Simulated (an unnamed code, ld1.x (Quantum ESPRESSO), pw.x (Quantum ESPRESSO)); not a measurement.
# I: does the TM potential hold in the solid?

- Element: iodine
- Generator: ld1.x (Quantum ESPRESSO) 7.5
- Type: norm-conserving Troullier–Martins (Kleinman–Bylander form)
- Functional: PBE
- Relativity: scalar-relativistic
- Frozen core: [Kr] 4d10
- Valence charge: 7
- Reference configuration: 5s2 5p5
- Partial waves: 5s (bound): rc 1.80 bohr; 5p (bound): rc 2.15 bohr; 5d channel at 0.05 Ry: rc 2.10 bohr
- Local potential: all-electron potential smoothed inside 1.85 bohr (lloc = -1)
- Core correction: a·sin(br)/r model core inside 1.55 bohr

Atomic tests: cutoffs needed: 30 Ry and 45 Ry (the cutoffs (Ry, on a coarse ladder) from which the occupation-weighted sum of valence levels, in a spherical-Bessel basis at the reference potential, stays within 10 and 1 mRy of its value at 400 Ry); ghost test: no extra level below or beside the all-electron valence levels (s, p, d, f tested) (spherical-Bessel basis up to 400 Ry, 20 bohr box); largest excitation error: -13 meV (all-electron minus pseudo) for 5s2 5p1, out of 7 test configurations.

Crystal test: bcc I in pw.x 7.5, no spin, 11³ k-points, Fermi–Dirac smearing 0.01 Ry, cutoffs 55/220 Ry. The reference is all-electron LAPW (unnamed code) with the same functional, mesh and smearing; V0 and B0 come from Birch–Murnaghan fits to the pressures at five volumes. Errors are pseudo minus all-electron; Δ is the rms difference of the E(V) curves that follow from these fits, minima aligned, over ±6 % about the mean V0. Mesh and smearing are coarse, so the numbers serve the comparison and aren't converged zero-temperature values; the lattice is a test structure that the element need not adopt.

```
V (Å³/atom)  P all-electron (GPa)  P pseudo (GPa)
     34.872                  1.08            0.62
     35.789                  0.42           -0.00
     36.707                 -0.14           -0.52
     37.625                 -0.61           -0.96
     38.542                 -1.00           -1.32
```

All-electron: a0 = 4.178 Å (V0 = 36.46 Å³/atom), B0 = 21.2 GPa.

Pseudopotential: mean pressure error (GPa): -0.38; a0 (Å): 4.152; a0 error (%): -0.62; B0 error (%): +4.2; Δ (meV/atom): 3.2. This is a poor potential for the solid. The logarithmic derivative shows an extra or strongly shifted pseudo pole above the reference energy (s near -0.17 Ry).

Q: At the middle volume, how do free energy and pressure move when the wave cutoff is lowered (ecutrho kept at four times it)?

A:

```
cutoff (Ry)  shift of F (meV/atom)  shift of P (GPa)
         25                 +206.0             -1.05
         33                  +60.6             -1.38
         44                   +4.9             -0.06
```

The run at the middle volume (56 k-points, 6 iterations) took about 14 s on one core of a shared host (Neoverse-V1, 32 threads, 247 GiB, load 18).
